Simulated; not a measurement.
Kick test of a cell of LaSi3S3

It was reached by relaxing an invented guess, and it needn't be the stable form of this composition.

All numbers below come from DFT PBE, scalar-relativistic, plane waves, PAW. Cutoff 420 eV; k points 6×6×6 on the computed 7-atom cell (Γ-centred); Gaussian smearing, width 0.10 eV; no spin polarisation.

The cell below (7 atoms, space group R3m (No. 160)) is relaxed within its symmetry.

```xyz
7
Lattice="4.1157 2.3762 2.3868 -4.1157 2.3762 2.3868 0.0000 -4.7524 2.3868" Properties=species:S:1:pos:R:3 pbc="T T T"
La    0.0000    0.0000    4.2773
Si   -1.4205    0.8201    1.6827
Si    1.4205    0.8201    1.6827
Si    0.0000   -1.6402    1.6827
S    -2.4631   -1.4220    4.2645
S     0.0000    2.8441    4.2645
S     2.4631   -1.4220    4.2645
```

For the test it was strained at random (σ = 1.5 % a component), the atoms were moved at random (σ = 0.15 Å), and all was relaxed again on a coarse 6×6×6 mesh (in the run’s order of axes) with 0.20 eV smearing, with no symmetry imposed.

An odd number of electrons in the primitive cell allows no gap without spin; a larger cell or a magnetic state could open one. The cell is a metal run without spin; a magnetic state may lie lower.

Task: Is the structure stable against such a distortion?

Result: It doesn't return. The energy falls by 140 meV/atom on that mesh, the volume changes by 7.2 %, and the end has space group P1 (No. 1) at a loose tolerance. Relaxed again on a 6×8×6 mesh with 0.10 eV smearing, the new structure lies 140 meV/atom below the first (mesh in the axes of the run's cell; the cell below is made exact in the group named). Space group P1 (No. 1), triclinic, a = 5.428 Å, b = 5.637 Å, c = 5.822 Å, α = 112.8°, β = 92.3°, γ = 110.9°. La has 6 S at 2.91–3.19 Å and 3 Si at 3.09–3.22 Å; Si on its first site is surrounded by 1 S at 2.19 Å, 1 Si at 2.40 Å, 1 S at 2.42 Å, 1 Si at 2.95 Å and 1 La at 3.22 Å; around Si on its second site lie 2 S at 2.27–2.30 Å, 1 Si at 2.37 Å, 1 Si at 2.95 Å, 1 S at 2.96 Å and 1 La at 3.09 Å; S on its first site has 2 Si at 2.30–2.42 Å, 2 La at 2.91–2.92 Å and 1 Si at 2.91 Å; 3 more sites not described.

```
La Si S
1.0
     5.42849    0.00000    0.00000
    -2.01037    5.26602    0.00000
    -0.23265   -2.50291    5.25092
La Si S
1 3 3
Direct
  0.41079 0.42236 0.33122
  0.81246 0.07806 0.61007
  0.57856 0.77332 0.91530
  0.80731 0.49320 0.94261
  0.82649 0.20026 0.25418
  0.23949 0.77742 0.12982
  0.23591 0.16638 0.72779
```

Wall time of the runs with 7 atoms in the input, where recorded: PBE single point, 2.7 s on 4 threads; PBE cell relaxation (3 runs), 54 s to 6.7 min each on 1 to 4 threads. They ran on Arm Neoverse V2. Launch command of the longest: `dft run input.yaml --threads 4 --pin off --max-ram 10240MiB --backend cpu --events-out ev --progress --plain --runs-dir out`. This isn't a like-for-like benchmark. The hosts were shared, so the times are rough. The program was a development build.
